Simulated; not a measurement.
**HgO (zincblende): a single-point run**

The task is a single-point run on HgO (zincblende). The structure is shown as the input types it.

Method: Kohn-Sham DFT, with the functional, basis and potentials that each input names (as first typed).

## (1) The system as given

It takes space group F-43m (No. 216, cubic). Conventional cell: a = 5.293 Å, b = 5.293 Å, c = 5.293 Å, α = 90.00°, β = 90.00°, γ = 90.00°. Around Hg (site symmetry -43m) lie 4 O at 2.29 Å. O (site symmetry -43m) is surrounded by 4 Hg at 2.29 Å.

Structure file:

```
Hg O
1.0
     0.00000    2.64638    2.64638
     2.64638    0.00000    2.64638
     2.64638    2.64638    0.00000
Hg O
1 1
Cartesian
  0.0000 0.0000 0.0000
  1.3232 1.3232 1.3232
```

## (2) Input and run

input.yaml

```yaml
crystal:
  lattice:
    - [0.0, 2.6463753439, 2.6463753439]
    - [2.6463753439, 0.0, 2.6463753439]
    - [2.6463753439, 2.6463753439, 0.0]
  atoms:
    - { symbol: Hg, position: [0.0, 0.0, 0.0] }
    - { symbol: O, position: [0.25, 0.25, 0.25] }
basis:
  ecutwfc: 420
  ecutrho_ratio: 4
kpoints:
  mp_grid: { grid: [12, 12, 12] }
hamiltonian:
  xc: pbe
  hubbard: { sites: [{ species: Hg, l: p, u_eff: 20.0 }] }
scf:
  occupations: { method: gaussian, width: 0.05 }
  max_iter: 75
output:
  forces: true
  stress: true
```

On the command line:

```
$ dft run input.yaml --threads 2 --pin off --max-ram 2662MiB --backend cpu --events-out ev --progress --plain --runs-dir out
```

**Question.** How will this run end, and is anything wrong with its input?

The program finished normally, with warnings (filled band counts differ across k points). It gives a pressure of 18 GPa, which is large; a structure far from rest gives such values too, whatever the setting.

Look at the input: hamiltonian.hubbard.sites is [{species: Hg, l: p, u_eff: 20.0}]. The Hubbard parameter is far from any physical value.

The test: delete hamiltonian.hubbard.sites.

Time and hardware: of two timed runs behind this (inputs of 2 atoms), the shorter took 2 s of wall time and the longer 3 s, on 2 threads of Arm Neoverse V2. Among them: PBE single point, 2 s. The hosts were shared with other jobs. The program was a development build.
